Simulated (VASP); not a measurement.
# MgO: G0W0 in imaginary time on PBE

MgO, Fm-3m (no. 225), 2 atoms in the cell. PBE, GW; PAW potentials Mg_GW, O_GW (PBE set).

GW scheme: G0W0 low-scaling; Iterations: 1; Orbital cutoff (eV): 500; Response cutoff (eV): 200; Empty bands, in units of the plane waves under the response cutoff: 1; Frequency points: 16.

## Input

INCAR.step1:
```
SYSTEM = MgO
ALGO = Normal
EDIFF = 1E-8
ENCUT = 500
GGA = PE
ISMEAR = 0
LASPH = .True.
LCHARG = .False.
LREAL = .False.
LWAVE = .True.
NELM = 150
PREC = Accurate
SIGMA = 0.05
```

INCAR.step2, as INCAR.step1 but for:
```
- ALGO = Normal
- NELM = 150
+ ALGO = Exact
+ ISTART = 1
+ LOPTICS = .True.
+ NBANDS = 120
+ NELM = 1
```

INCAR.step3:
```
SYSTEM = MgO
ALGO = G0W0R
ENCUT = 500
ENCUTGW = 200
GGA = PE
ISMEAR = 0
ISTART = 1
LASPH = .True.
LCHARG = .False.
LFOCKSTD = .True.
LREAL = .False.
LWAVE = .False.
MAXMEM = 1800
NBANDS = 120
NBANDSGW = 8
NOMEGA = 16
PREC = Accurate
PRECFOCK = Low
SIGMA = 0.05
```

KPOINTS:
```
Automatic mesh
0
Gamma
  4 4 4
  0 0 0
```

POSCAR:
```
MgO
1.0
    0.0000000000      2.0970013927      2.0970013927
    2.0970013927      0.0000000000      2.0970013927
    2.0970013927      2.0970013927      0.0000000000
Mg O
1 1
Direct
    0.0000000000      0.0000000000      0.0000000000
    0.5000000000      0.5000000000      0.5000000000
```

Commands (each step's output is kept before the next begins):
```
cat potpaw_PBE.64/Mg_GW/POTCAR potpaw_PBE.64/O_GW/POTCAR > POTCAR
cp INCAR.step1 INCAR
mpirun -np 4 vasp_std > vasp.out
cp INCAR.step2 INCAR
mpirun -np 4 vasp_std > vasp.out
cp INCAR.step3 INCAR
mpirun -np 4 vasp_std > vasp.out
```

## Result

- Quasiparticle gap on the mesh (eV): 7.47
- Gap of the starting point on the mesh (eV): 4.84
- Quasiparticle gap at the zone centre (eV): 7.47
- Starting gap at the zone centre (eV): 4.84
- Correction of the gap between the band edges on the mesh (eV): 2.62
- Shift of the valence top (eV): -1.42
- Shift of the conduction bottom (eV): 1.20
- Z of the valence top at the zone centre: 0.76

Levels near the gap:

| k point | band | start (eV) | quasiparticle (eV) |
|---|---|---|---|
| 0 0 0 | 1 | -14.04 | -16.04 |
| 0 0 0 | 2 | 3.29 | 1.87 |
| 0 0 0 | 3 | 3.29 | 1.87 |
| 0 0 0 | 4 | 3.29 | 1.87 |
| 0 0 0 | 5 | 8.14 | 9.34 |
| 0 0 0 | 6 | 19.16 | 20.33 |
| 0 0 0 | 7 | 19.16 | 20.33 |
| 0 0 0 | 8 | 19.16 | 20.33 |

VASP 6.6.1 took 121 s on 4 cores (Intel Xeon 6975P-C (Granite Rapids)), a shared host.
